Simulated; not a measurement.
Method: DFT PBE, scalar-relativistic, plane waves, PAW. Settings: cutoff 420 eV, Γ-centred meshes spaced at most about 0.3 Å⁻¹, and about 0.25 Å⁻¹ or finer for metals (2π included), Gaussian smearing. No spin polarisation.

All energies are static (0 K, no zero-point motion).

Problem. Which of these relaxed structures of Sr4Yb is the lowest in energy?
A.

Space group P4/nmm:1 (No. 129). a = 6.424 Å, b = 6.424 Å, c = 14.116 Å, α = 90.00°, β = 90.00°, γ = 90.00°
| atom | site | symmetry | x | y | z |
| --- | --- | --- | --- | --- | --- |
| Sr | 2a | -4m2 | 0.0000 | 0.0000 | 0.0000 |
| Sr | 2c | 4mm | 0.0000 | 0.5000 | 0.4905 |
| Sr | 4f | 2mm. | 0.0000 | 0.0000 | 0.3100 |
| Yb | 2c | 4mm | 0.0000 | 0.5000 | 0.1637 |

B.

Space group P4/mcc (No. 124). a = 8.651 Å, b = 8.651 Å, c = 7.104 Å, α = 90.00°, β = 90.00°, γ = 90.00°
```
atom  site  symmetry       x       y       z
  Sr    8m       m.. 0.3529  0.1765  0.5000
  Yb    2a       422  0.0000  0.0000  0.7500
```

C.

Space group P6_3/mmc (No. 194). a = 9.604 Å, b = 9.604 Å, c = 7.004 Å, α = 90.00°, β = 90.00°, γ = 120.00°
```csv
atom,site,symmetry,x,y,z
Sr,6h,mm2,0.8089,0.6177,0.2500
Sr,2c,-6m2,0.3333,0.6667,0.2500
Yb,2a,-3m.,0.0000,0.0000,0.0000
```

Solution. B. The next of these, A, lies 116 meV/atom higher. Counting all near atoms (those within 1.25 times the shortest distance at each site; a plus sign parts nearer from farther groups; a slash parts the counts of unlike sites): B has Sr 11, Yb 10; A has Sr 4+6/11/13, Yb 8+1; C has Sr 2+4/6+6, Yb 8. All come from invented guesses. Even the lowest of the cells shown lies +0.11 eV/atom against the elements.

The k mesh leaves some 4 meV/atom of noise in the energy of each metallic cell. The 4f shell of Yb is treated without a Hubbard U. Cells relaxed within their symmetry can be saddle points. Some structure types and database cells were kept out of the candidates from the start, so a known form may be missing.
